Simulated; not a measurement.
All numbers below come from DFT PBE, scalar-relativistic, plane waves, PAW. Settings: cutoff 420 eV, Γ-centred meshes spaced at most about 0.3 Å⁻¹, and about 0.25 Å⁻¹ or finer for metals (2π included), Gaussian smearing. No spin polarisation.

All energies are static (0 K, no zero-point motion).

Task: Which of these relaxed structures of Li₄ZrN₂ is the lowest in energy?
A. Space group R-3m (No. 166), trigonal, a = 3.236 Å, c = 36.272 Å. Li on its first site has 3 N at 2.08 Å, 3 Zr at 2.84 Å, 9 Li at 3.24–3.35 Å and 1 N at 3.36 Å; Li on its second site has 3 Li at 2.93 Å and 9 Li at 3.24–3.35 Å; Zr is surrounded by 6 N at 2.23 Å, 6 Li at 2.84 Å and 6 Zr at 3.24 Å; N has 3 Li at 2.08 Å and 3 Zr at 2.23 Å.
B. Space group P-6m2 (No. 187), hexagonal, a = 3.267 Å, c = 9.466 Å. Li on its first site is surrounded by 1 N at 2.16 Å and 4 Li at 2.41–2.46 Å; around Li on its second site lie 3 N at 1.99 Å, 3 Li at 2.41 Å and 3 Zr at 2.75 Å; Zr is surrounded by 6 N at 2.32 Å, 6 Li at 2.75 Å and 6 Zr at 3.27 Å; N is surrounded by 3 Li at 1.99 Å, 1 Li at 2.16 Å and 3 Zr at 2.32 Å.
C. Space group Cm (No. 8), monoclinic, a = 11.365 Å, b = 3.616 Å, c = 5.024 Å, β = 112.8°. Li on its first site has 2 N at 2.05–2.14 Å, 4 Li at 2.48–2.60 Å, 1 Li at 2.95 Å and 2 Zr at 3.28 Å; Li on its second site is surrounded by 1 N at 1.98 Å, 3 Li at 2.48–2.51 Å, 1 N at 2.81 Å, 3 Li at 2.95 Å and 2 Zr at 3.12 Å; Zr has 3 N at 2.00–2.07 Å, 2 Li at 2.74 Å, 6 Li at 3.07–3.28 Å, 6 Li at 3.46–3.76 Å and 2 Zr at 3.62 Å; around N on its first site lie 1 Li at 1.98 Å, 1 Zr at 2.00 Å and 5 Li at 2.14–2.23 Å; 3 more sites not described.

Result: A. The next of these, C, lies 73 meV/atom higher. Counting Li or Zr atoms around N (for each partner element, those within 1.25 times its shortest distance or 1.15 times the sum of covalent radii, where it is the nearest in units of that sum or under 1.3; a plus sign parts groups by distance over the sum of covalent radii; a slash parts the counts of unlike sites): A has N 3+3; C has N 2+3/1+6; B has N 7. All come from invented guesses. The lowest form computed isn't among them: it has space group P-3m1 (No. 164), 12.2 Å³/atom and lies 10 meV/atom below the best shown.

The k mesh leaves some 4 meV/atom of noise in the energy of each metallic cell. Cells relaxed within their symmetry can be saddle points. Some structure types and database cells were kept out of the candidates from the start, so a known form may be missing.
